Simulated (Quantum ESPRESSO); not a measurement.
BAs:

```
B As
1.0
     2.95701    0.00000    0.00000
     0.00000    2.95701    0.00000
     0.00000    0.00000    2.95701
B As
1 1
Cartesian
  1.4785 1.4785 1.4785
  0.0000 0.0000 0.0000
```

The cell was built by a generator and needn't be a form met in nature.

| Quantity | Value |
| --- | --- |
| Program | Quantum ESPRESSO 7.5 |
| Task | single point |
| Functional | PBE |
| Potentials or basis | SSSP 1.3 efficiency PBE |
| Cutoff | 748 eV |
| Density cutoff | 5987 eV |
| k mesh | 9 × 9 × 9 |
| Occupations | fermi-dirac, width 0.05 eV |
| Spin | no spin polarisation |

On this cell: pressure -1.6 GPa; largest force zero by symmetry; band gap on the k mesh none (metal or under the smearing width).

The same run follows on a disturbed copy (atoms moved at random, drawn with an rms of 0.05 Å):

```
CELL_PARAMETERS angstrom
2.95701 0.00000 0.00000
0.00000 2.95701 0.00000
0.00000 0.00000 2.95701
ATOMIC_POSITIONS crystal
B 0.50489 0.49217 0.49861
As 0.01162 0.99757 0.99914
```

Question: What changes?

Answer: The energy (extrapolated to zero smearing) moves by -0.2 meV/atom; pressure -1.6 GPa; largest force 0.024 eV/Å; band gap on the k mesh none (metal or under the smearing width).

Forces on the atoms (eV/Å):
```
B   -0.019 -0.015 -0.001
As   0.019  0.015  0.001
```

Of two timed runs behind this (PBE single point; inputs of 2 atoms), the shorter needed 5.7 s of wall time and the longer 47 s, on one thread of Arm Neoverse V1. Launch command: `OMP_NUM_THREADS=1 pw.x -in pw.in > pw.out`. The hosts were shared with other jobs.
